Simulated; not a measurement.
**What settings do to one calculation: Zr started on an In site in spinel MgIn2S4, 14 atoms, charge 0**

unnamed code (PAW, plane waves), atoms fixed. The base input:

```yaml
crystal:
  lattice:
    - [0.000000, 5.379262, 5.379262]
    - [5.379262, 0.000000, 5.379262]
    - [5.379262, 5.379262, 0.000000]
  atoms:
    - { symbol: Mg, position: [0.113547, 0.130694, 0.145177] }
    - { symbol: Mg, position: [0.874204, 0.874620, 0.878780] }
    - { symbol: Zr, position: [0.524825, 0.471943, 0.502325], spin: 0.143 }
    - { symbol: In, position: [0.508345, 0.491326, 0.981286] }
    - { symbol: In, position: [0.491559, 0.007116, 0.512065] }
    - { symbol: In, position: [0.989126, 0.486104, 0.523842] }
    - { symbol: S, position: [0.256085, 0.279431, 0.253501] }
    - { symbol: S, position: [0.246840, 0.260510, 0.756426], spin: 0.143 }
    - { symbol: S, position: [0.267875, 0.704458, 0.265605], spin: 0.143 }
    - { symbol: S, position: [0.741071, 0.238184, 0.260388], spin: 0.143 }
    - { symbol: S, position: [0.740467, 0.740539, 0.283079], spin: 0.143 }
    - { symbol: S, position: [0.777062, 0.718712, 0.736667] }
    - { symbol: S, position: [0.760636, 0.231996, 0.765323], spin: 0.143 }
    - { symbol: S, position: [0.293062, 0.741949, 0.740092], spin: 0.143 }
kpoints:
  mp_grid: { grid: [2, 2, 2], shift: [0.5, 0.5, 0.5] }
hamiltonian:
  xc: pbesol
magnetization:
  spin_polarized: true
scf:
  occupations: { method: fermi_dirac, width: 0.01 }
output:
  forces: true
  eigenvalues: true
  stress: true
  populations: true
```

Command:

```sh
dft run in.yaml --threads 7 --pin off --max-ram 13300MiB --runs-dir r --events-out ev --progress --plain
```

It converged in 13 iterations and 5.9 s of wall time on 7 threads of a Neoverse-V2 processor, on a host shared with other runs; peak host memory 1.3 GiB; largest force component 1.58 eV/Å, pressure 0.78 GPa. The cutoff was the default, 420 eV. The base isn't a converged reference: it has few k points, and its atoms are unrelaxed. Each run below changes the keys shown and caps the iterations.

```tsv
run	changed	ending	iterations	free energy less the base (meV per atom)	rms change of forces (eV/Å)	change of pressure (GPa)	wall time (s, shared host)
1	max_iter 14, ecutwfc 400 eV, k points a 3×3×3 mesh centred on Γ	converged	13	-14.9	0.150	-0.01	14 CPU
2	ecutrho_ratio 1, max_iter 70	converged	12	-42.2	0.028	1.43	4.4 CPU
3	occupations cold, width 0.03 eV, max_iter 80	converged	16	0.1	0.004	0.00	5.6 CPU
4	initial_magnetization 4, max_iter 100	converged	13	0.0	0.000	0.00	5.2 CPU
5	mixing algorithm anderson, initial_magnetization 2, max_iter 60	converged	20	0.0	0.000	0.00	7.9 CPU
6	accuracy high, max_iter 50	converged	13	0.0	0.000	0.00	5.3 CPU
7	mixing algorithm linear, max_iter 70	refused	–	–	–	–	–
8	n_extra_bands 1, mixing beta 1.0, max_iter 80	converged	13	0.0	0.000	0.00	5.2 CPU
```

Task: Which changes leave the result alone, and which of the same physical model moves the forces most?

Result: The forces move by under 0.002 eV/Å in runs 4, 5, 6, 8. Run 1 (max_iter 14, ecutwfc 400 eV, k points a 3×3×3 mesh centred on Γ) moves them most among the runs with the same functional, charge and dispersion term, by 0.150 eV/Å.

Task: Why did some runs give no result?

Result: - run 7: YAML parse error: error: line 30 column 24: unknown variant `linear`, expected one of auto, anderson, broyden, msr1
